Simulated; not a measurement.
Cs2S3 (Cmc2_1) at 2 levels of theory

One geometry, relaxed with PBE; plane waves with PAW potentials, scalar-relativistic. No spin polarisation. Gaps are the least over mesh and band path; pressure is positive in compression.

```cif
data_structure
_symmetry_space_group_name_H-M 'Cmc2_1'
_symmetry_Int_Tables_number 36
_cell_length_a 7.8262
_cell_length_b 11.2313
_cell_length_c 8.3883
_cell_angle_alpha 90.000
_cell_angle_beta 90.000
_cell_angle_gamma 90.000
_cell_volume 737.32
loop_
_atom_site_label
_atom_site_type_symbol
_atom_site_symmetry_multiplicity
_atom_site_Wyckoff_symbol
_atom_site_fract_x
_atom_site_fract_y
_atom_site_fract_z
_atom_site_occupancy
Cs1 Cs 4 a 0.50000 0.92048 0.34788 1
Cs2 Cs 4 a 0.50000 0.39378 0.61637 1
S1 S 8 b 0.21812 0.15813 0.50304 1
S2 S 4 a 0.50000 0.30194 0.13897 1
```

```json
{"level": "PBE", "cutoff (eV)": "420", "k mesh": "4×4×4", "gap (eV)": "1.36", "pressure (GPa)": "0.0"}
```

**Question.** What comes out on the same cell with r2SCAN?

**Answer.**
```json
{"level": "r2SCAN", "cutoff (eV)": "500", "k mesh": "4×4×4", "gap (eV)": "1.63", "pressure (GPa)": "-0.7"}
```

Spin-orbit coupling matters for the bands of heavy elements and is left out.

The structure comes from a generated guess; another structure or a mixture of phases may lie lower.

Wall-clock times with 10 atoms in the input, where recorded: PBE cell relaxation (2 runs), 63 s to 2.7 min each; PBE single point, 5.3 min; r2SCAN single point, 6.9 min. They ran on one thread of Intel Xeon Platinum 8488C (Sapphire Rapids). The times give a sense of scale, and aren't a controlled comparison. The hosts were shared, so the times are rough. The program was a development build.
